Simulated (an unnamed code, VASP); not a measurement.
# Ga6As5P in two plane-wave programs, part 2 of 2

Aim: how closely do two programs agree when they are given the same cell, functional and k mesh? The cell is taken from a series of runs on this material, whose earlier steps may have relaxed, scaled, displaced or heated it; both programs get it as it stands.

VASP 6.6.1 and the unnamed code.

So far: Set-up; the unnamed code: single point, PBEsol, spin-orbit coupling.

### 3. VASP: single point, PBEsol, spin-orbit coupling

Level of this step: PBEsol, spin-orbit coupling; plane waves and PAW (Ga_d, As, P) (VASP).

The same cell, functional, mesh and smearing now go to VASP, with its own data sets.

Lines of VASP's logs that name or quote its potential files are left out.

INCAR reads:

```
SYSTEM = Ga6As5P
PREC = Accurate
ENCUT = 400
EDIFF = 1E-06
NELM = 200
ISMEAR = -1
SIGMA = 0.02
LREAL = .FALSE.
ALGO = Normal
GGA = PS
LNONCOLLINEAR = .TRUE.
MAGMOM = 0 0 0 0 0 0 0 0 0 0 0 0 0 0 0 0 0 0 0 0 0 0 0 0 0 0 0 0 0 0 0 0 0 0 0 0
NBANDS = 132
GGA_COMPAT = .FALSE.
LASPH = .TRUE.
LSORBIT = .TRUE.
LORBIT = 11
LWAVE = .FALSE.
LCHARG = .FALSE.
ISIF = 2
EFERMI = MIDGAP
KPAR = 2
```

POSCAR reads:

```
Ga6As5P
1.0
    3.9792939425      0.0000000000      0.0000000000
    0.0000000000      3.9792939425      0.0000000000
    0.0000000000      0.0000000000     16.8298138015
Ga As P
6 5 1
Direct
    0.0000000000      0.0000000000      0.0391723872
    0.5000000000      0.5000000000      0.2077061762
    0.0000000000      0.0000000000      0.3764446862
    0.5000000000      0.5000000000      0.5451824498
    0.0000000000      0.0000000000      0.7139209597
    0.5000000000      0.5000000000      0.8824547487
    0.5000000000      0.0000000000      0.1234835605
    0.0000000000      0.5000000000      0.2920803439
    0.5000000000      0.0000000000      0.4608135680
    0.0000000000      0.5000000000      0.6295467921
    0.5000000000      0.0000000000      0.7981435755
    0.0000000000      0.5000000000      0.9608135680
```

KPOINTS reads:

```
Automatic mesh
0
Gamma
6 6 2
0 0 0
```

PAW data sets: Ga_d, As and P (PBE family, release 64).

Started as:

```console
> mpirun -np 2 vasp_ncl
```

Numbers of over 12 decimals in the logs are rounded to 6 here.

The log of the run:

```text
[banner, memory and clock lines left out]
running    2 mpi-ranks, on    1 nodes
 distrk:  each k-point on    1 cores,    2 groups
 distr:  one band on    1 cores,    1 groups

 POSCAR found type information on POSCAR GaAsP
 POSCAR found :  3 types and      12 ions
|                                                                             |
|               ----> ADVICE to this user running VASP <----                  |
|                                                                             |
|     You enforced a specific xc type in the INCAR file but a different       |
|     [... a line on the potential file left out ...]
|     I HOPE YOU KNOW WHAT YOU ARE DOING!                                     |
|                                                                             |

 LDA part: xc-table for (Slater+PW92), standard interpolation
 POSCAR, INCAR and KPOINTS ok, starting setup
 FFT: planning ... GRIDC
 FFT: planning ... GRID_SOFT
 FFT: planning ... GRID
 WAVECAR not read
 entering main loop
       N       E                     dE             d eps       ncg     rms          rms(c)
DAV:   1     0.109351155266E+04    0.10935E+04   -0.37906E+04  5416   0.201E+03
DAV:   2     0.180887961507E+03   -0.91262E+03   -0.88160E+03  5552   0.570E+02
DAV:   3    -0.340328298956E+02   -0.21492E+03   -0.20013E+03  6408   0.195E+02
DAV:   4    -0.551109140884E+02   -0.21078E+02   -0.20596E+02  6264   0.598E+01
DAV:   5    -0.566246430730E+02   -0.15137E+01   -0.15057E+01  7236   0.166E+01    0.795E+00
DAV:   6    -0.555557467253E+02    0.10689E+01   -0.20525E+00  7552   0.142E+01    0.441E+00
DAV:   7    -0.553751704053E+02    0.18058E+00   -0.11378E+00  6220   0.446E+00    0.117E+00
DAV:   8    -0.553685182408E+02    0.66522E-02   -0.23939E-01  6144   0.545E+00    0.361E-01
DAV:   9    -0.553700510185E+02   -0.15328E-02   -0.36498E-02  6384   0.249E+00    0.175E-01
DAV:  10    -0.553702218649E+02   -0.17085E-03   -0.82271E-03  7324   0.873E-01    0.895E-02
DAV:  11    -0.553704700335E+02   -0.24817E-03   -0.14917E-03  5992   0.636E-01    0.425E-02
DAV:  12    -0.553706255271E+02   -0.15549E-03   -0.83964E-04  6300   0.260E-01    0.123E-02
DAV:  13    -0.553706465719E+02   -0.21045E-04   -0.20079E-04  6624   0.100E-01    0.944E-03
DAV:  14    -0.553706469755E+02   -0.40358E-06   -0.25569E-05  6392   0.115E-01    0.374E-03
DAV:  15    -0.553706488853E+02   -0.19097E-05   -0.18190E-05  6400   0.330E-02    0.217E-03
DAV:  16    -0.553706493056E+02   -0.42033E-06   -0.41195E-06  4860   0.137E-02
   1 F= -.55370649E+02 E0= -.55370649E+02  d E =-.316394E-07  mag=     0.0000     0.0000     0.0000
```

Parts of OUTCAR (step 3):

```text
ion  position               nearest neighbor table
   1  0.000  0.000  0.039-  12 2.39  12 2.39   7 2.44   7 2.44
   2  0.500  0.500  0.208-   7 2.44   7 2.44   8 2.44   8 2.44
   3  0.000  0.000  0.376-   8 2.44   8 2.44   9 2.44   9 2.44
   4  0.500  0.500  0.545-  10 2.44  10 2.44   9 2.44   9 2.44
   5  0.000  0.000  0.714-  11 2.44  11 2.44  10 2.44  10 2.44
   6  0.500  0.500  0.882-  12 2.39  12 2.39  11 2.44  11 2.44
   7  0.500  0.000  0.123-   2 2.44   2 2.44   1 2.44   1 2.44
   8  0.000  0.500  0.292-   3 2.44   3 2.44   2 2.44   2 2.44
   9  0.500  0.000  0.461-   3 2.44   3 2.44   4 2.44   4 2.44
  10  0.000  0.500  0.630-   4 2.44   4 2.44   5 2.44   5 2.44
  11  0.500  0.000  0.798-   5 2.44   5 2.44   6 2.44   6 2.44
  12  0.000  0.500  0.961-   1 2.39   1 2.39   6 2.39   6 2.39

  LATTYP: Found a simple tetragonal cell.
 ALAT       =     3.9792939425
 C/A-ratio  =     4.2293467245

 Subroutine GETGRP returns: Found  8 space group operations
 (whereof  4 operations were pure point group operations)

The static configuration has the point symmetry C_2v.
 The point group associated with its full space group is D_2d.

 Found     20 irreducible k-points:

   k-points           NKPTS =     20   k-points in BZ     NKDIM =     20   number of bands    NBANDS=    132

   dimension x,y,z NGX =    28 NGY =   28 NGZ =  112
   dimension x,y,z NGXF=    56 NGYF=   56 NGZF=  224

   ENCUT  =  400.0 eV  29.40 Ry    5.42 a.u.   6.49  6.49 27.45*2*pi/ulx,y,z

   NELECT =     108.0000    total number of electrons

 k-points in reciprocal lattice and weights: Automatic mesh
   0.00000000  0.00000000  0.00000000       0.014
   0.16666667  0.00000000  0.00000000       0.056
   0.33333333  0.00000000  0.00000000       0.056
   0.50000000  0.00000000  0.00000000       0.028
   0.16666667  0.16666667  0.00000000       0.056
   0.33333333  0.16666667  0.00000000       0.111
   0.50000000  0.16666667  0.00000000       0.056
   0.33333333  0.33333333  0.00000000       0.056
   0.50000000  0.33333333  0.00000000       0.056
[...]
0.50000000  0.33333333  0.50000000       0.056
   0.50000000  0.50000000  0.50000000       0.014

 average (electrostatic) potential at core
       1 -66.0948       2 -66.0640       3 -66.0622       4 -66.0622       5 -66.0641
       6 -66.0948       7 -50.0306       8 -50.0387       9 -50.0386      10 -50.0387
      11 -50.0306      12 -84.3580

 E-fermi :   4.3020

 k-point     1 :       0.0000    0.0000    0.0000
  band No.  band energies     occupation
    ...
    104       3.7279      1.00000
    105       4.0198      1.00000
    106       4.0198      1.00000
    107       4.0296      1.00000
    108       4.0296      1.00000
    109       4.5647      0.00000
    110       4.5647      0.00000
    111       5.2159      0.00000
    112       5.2159      0.00000
    113       5.2523      0.00000
    ...

 k-point     2 :       0.1667    0.0000    0.0000
  band No.  band energies     occupation
    ...
    104       3.1254      1.00000
    105       3.2036      1.00000
    106       3.2368      1.00000
    107       3.8276      1.00000
    108       3.8287      1.00000
    109       5.4993      0.00000
    110       5.4996      0.00000
    111       5.8532      0.00000
    112       5.8740      0.00000
    113       5.9238      0.00000
    ...

 k-point     3 :       0.3333    0.0000    0.0000
  band No.  band energies     occupation
    ...
    104       3.0547      1.00000
    105       3.1318      1.00000
    106       3.1413      1.00000
    107       3.4209      1.00000
    108       3.4217      1.00000
    109       5.1440      0.00000
    110       5.1455      0.00000
    111       5.1679      0.00000
    112       5.1693      0.00000
    113       5.9976      0.00000
    ...

  Total       -0.1429831     -0.1429831     -0.1477665      0.0000000      0.0000000      0.0000000
  in kB       -0.8596147     -0.8596147     -0.8883727      0.0000000      0.0000000      0.0000000
  external PRESSURE =      -0.8692007 kB  Pullay stress =       0.0000000 kB

  energy-cutoff  :      400.00
  volume of cell :      266.50
      direct lattice vectors                 reciprocal lattice vectors
     3.979293943  0.000000000  0.000000000     0.251300863  0.000000000  0.000000000
     0.000000000  3.979293943  0.000000000     0.000000000  0.251300863  0.000000000
     0.000000000  0.000000000 16.829813801     0.000000000  0.000000000  0.059418364

 POSITION                                       TOTAL-FORCE (eV/Angst)
 -----------------------------------------------------------------------------------
      0.00000      0.00000      0.65926         0.000000      0.000000     -0.015963
      1.98965      1.98965      3.49566         0.000000      0.000000     -0.000070
      0.00000      0.00000      6.33549         0.000000      0.000000      0.000260
      1.98965      1.98965      9.17532         0.000000      0.000000     -0.000260
      0.00000      0.00000     12.01516         0.000000      0.000000      0.000070
      1.98965      1.98965     14.85155         0.000000      0.000000      0.015963
      1.98965      0.00000      2.07821         0.000000      0.000000     -0.000931
      0.00000      1.98965      4.91566         0.000000      0.000000      0.000039
      1.98965      0.00000      7.75541         0.000000      0.000000      0.000000
      0.00000      1.98965     10.59516         0.000000      0.000000     -0.000039
      1.98965      0.00000     13.43261         0.000000      0.000000      0.000931
      0.00000      1.98965     16.17031         0.000000      0.000000      0.000000
 -----------------------------------------------------------------------------------
    total drift:                                0.000000      0.000000     -0.000107

  FREE ENERGIE OF THE ION-ELECTRON SYSTEM (eV)
  ---------------------------------------------------
  free  energy   TOTEN  =       -55.3706493056 eV

  energy  without entropy=      -55.3706492739  energy(sigma->0) =      -55.37064929

 Spin-Orbit-Coupling matrix elements
 Ion:    1  E_soc:     -0.0118074
 Ion:    2  E_soc:     -0.0120510
 Ion:    3  E_soc:     -0.0120495
 Ion:    4  E_soc:     -0.0120495
 Ion:    5  E_soc:     -0.0120510
 Ion:    6  E_soc:     -0.0118074
 Ion:    7  E_soc:     -0.0237707
 Ion:    8  E_soc:     -0.0238367
 Ion:    9  E_soc:     -0.0238582
 Ion:   10  E_soc:     -0.0238367
 Ion:   11  E_soc:     -0.0237707
 Ion:   12  E_soc:     -0.0009240

 total charge
# of ion       s       p       d       tot
------------------------------------------
    1        0.873   0.813  10.000  11.686
    2        0.882   0.810   9.995  11.687
    3        0.883   0.809   9.995  11.686
    4        0.883   0.809   9.995  11.686
    5        0.882   0.810   9.995  11.687
    6        0.873   0.813  10.000  11.686
    7        1.210   1.599   0.031   2.841
    8        1.211   1.596   0.032   2.838
    9        1.211   1.596   0.032   2.838
   10        1.211   1.596   0.032   2.838
   11        1.210   1.599   0.031   2.841
   12        1.022   1.481   0.000   2.503
--------------------------------------------------
tot         12.350  14.329  60.138  86.818

 magnetization (x)
# of ion       s       p       d       tot
------------------------------------------
    1        0.000   0.000   0.000   0.000
    2        0.000   0.000   0.000   0.000
    3        0.000   0.000   0.000   0.000
    4        0.000   0.000   0.000   0.000
    5        0.000   0.000   0.000   0.000
    6        0.000   0.000   0.000   0.000
    7        0.000   0.000   0.000   0.000
    8        0.000   0.000   0.000   0.000
    9        0.000   0.000   0.000   0.000
   10        0.000   0.000   0.000   0.000
   11        0.000   0.000   0.000   0.000
   12        0.000   0.000   0.000   0.000
--------------------------------------------------
tot          0.000   0.000   0.000   0.000

 magnetization (y)
# of ion       s       p       d       tot
------------------------------------------
    1        0.000   0.000   0.000   0.000
    2        0.000   0.000   0.000   0.000
    3        0.000   0.000   0.000   0.000
    4        0.000   0.000   0.000   0.000
    5        0.000   0.000   0.000   0.000
    6        0.000   0.000   0.000   0.000
    7        0.000   0.000   0.000   0.000
    8        0.000   0.000   0.000   0.000
    9        0.000   0.000   0.000   0.000
   10        0.000   0.000   0.000   0.000
   11        0.000   0.000   0.000   0.000
   12        0.000   0.000   0.000   0.000
--------------------------------------------------
tot          0.000   0.000   0.000   0.000

 magnetization (z)
# of ion       s       p       d       tot
------------------------------------------
    1        0.000   0.000   0.000   0.000
    2        0.000   0.000   0.000   0.000
    3        0.000   0.000   0.000   0.000
    4        0.000   0.000   0.000   0.000
    5        0.000   0.000   0.000   0.000
    6        0.000   0.000   0.000   0.000
    7        0.000   0.000   0.000   0.000
    8        0.000   0.000   0.000   0.000
    9        0.000   0.000   0.000   0.000
   10        0.000   0.000   0.000   0.000
   11        0.000   0.000   0.000   0.000
   12        0.000   0.000   0.000   0.000
--------------------------------------------------
tot          0.000   0.000   0.000   0.000

[... 3 further parts left out ...]
```

The run ends at a pressure of -0.09 GPa, with forces up to 0.016 eV/Å.

### 4. Comparison

Known differences besides the potentials themselves: spin-orbit coupling enters by fully relativistic files in the unnamed code and inside the spheres in VASP; the data sets hold 158 valence electrons in the unnamed code (on its PAW fully relativistic soft_1 files) and 108 in VASP; the cutoff is 420 eV in the unnamed code and 400 eV in VASP; the unnamed code makes its cores anew for this functional, VASP keeps those of its PBE data sets. Total energies have different zeros and are not compared.

The two programs side by side:

```
              quantity  unnamed  VASP  difference
gap on the k mesh (eV)   0.525  0.535      -0.010
```

A gap on the mesh is an upper bound, since the band edges may lie between its points.

### 5. What came out

| Quantity | Value |
| --- | --- |
| difference in gap on the k mesh (single point, PBEsol, spin-orbit coupling) | -0.0100 eV |

What this shows: The difference in gap on the k mesh is -0.0100 eV (single point, PBEsol, spin-orbit coupling), within the 0.08 eV picked in this series as the mark of a large difference. The data sets hold unlike numbers of valence electrons (158 in the unnamed code and 108 in VASP), so part of the differences may come from the potentials. How closely two codes agree says nothing of how well the functional describes the real material.

[Lines on the potential files, build, host, timing and source positions are cut from VASP's logs without a mark.]

[Logs are printed without paths, hosts, clocks, repeated set-up lines and the standing remarks that a program may print on its own settings, such as how far it seeks lower states.]

[Hosts, paths, dates, database ids (printed as entryN), source tags and the programs' standing remarks are cut or masked in the printed files.]

[VASP runs that did not converge can be left out without a line of their own.]
